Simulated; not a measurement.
The cell of ScTiF₅ is invented: species swapped into a database cell of ZnAsPt5 (P4/mmm, No. 123), with Sc on the Zn sites, Ti on the As sites and F on the Pt sites. Lengths were set from tabulated atomic sizes, so they are only a guess.

```xyz
7
Lattice="3.5847 0.0000 0.0000 0.0000 3.5847 0.0000 0.0000 0.0000 6.5172" Properties=species:S:1:pos:R:3 pbc="T T T"
Sc    1.7923    1.7923    0.0000
Ti    0.0000    0.0000    3.2586
F     0.0000    1.7923    1.7931
F     0.0000    1.7923    4.7241
F     1.7923    0.0000    1.7931
F     1.7923    0.0000    4.7241
F     0.0000    0.0000    0.0000
```

These are results of DFT PBE, scalar-relativistic, plane waves, PAW, not measurements. Cutoff 420 eV, Gaussian smearing, Γ-centred meshes. Cell and atoms relax first on a coarse mesh, the cell is then made exact in the group found at 0.06 to 0.08 Å, and last on a converged mesh; the steps can't lower the symmetry of their start. Collinear spin, starting moments Ti 1.0 μB.

A guess keeps its type if space group and coordination stay and the shape of the cell changes little (axis ratios within about 15 %, angles within 6°); the volume may change.

Q: Does this structure survive the relaxation?

A: It keeps its type. The symmetry stays P4/mmm (No. 123). The volume per atom shrinks by 12.7 %, from 12.0 to 10.4 Å³. The shortest distance goes from 2.32 Å (Ti–F) to 2.15 Å (Ti–F). The ratio c/a of the conventional cell changes by a factor of 0.94. Counting neighbours within 15 % of an atom's shortest distance, the start has F 10/12, Sc 12, Ti 8 and the end F 10/12, Sc 12, Ti 8.

The last run used collinear spin, a 10×10×6 mesh (in the run's order of axes) for its 7-atom cell and Gaussian smearing of 0.10 eV. No Hubbard U is applied to the open shell of Ti. The magnetic state reached may not be the lowest. Symmetry constrained the relaxation, so the result can be a saddle point. Another cell of the same search, in C2/c, lies 263 meV/atom lower, so this cell isn't the stable form at this level.

In counts of neighbours, a slash parts the counts of unlike sites.

Timing: 3 of the runs behind this (PBE cell relaxation; inputs of 7 to 14 atoms) needed 13 s to 18 min of wall time each, on one thread of Intel Xeon 6975P-C (Granite Rapids). Launch command: `dft run input.yaml --threads 1 --pin off --max-ram 2560MiB --backend cpu --events-out ev --progress --plain --runs-dir out`. The hosts were shared with other jobs. The program was a development build.
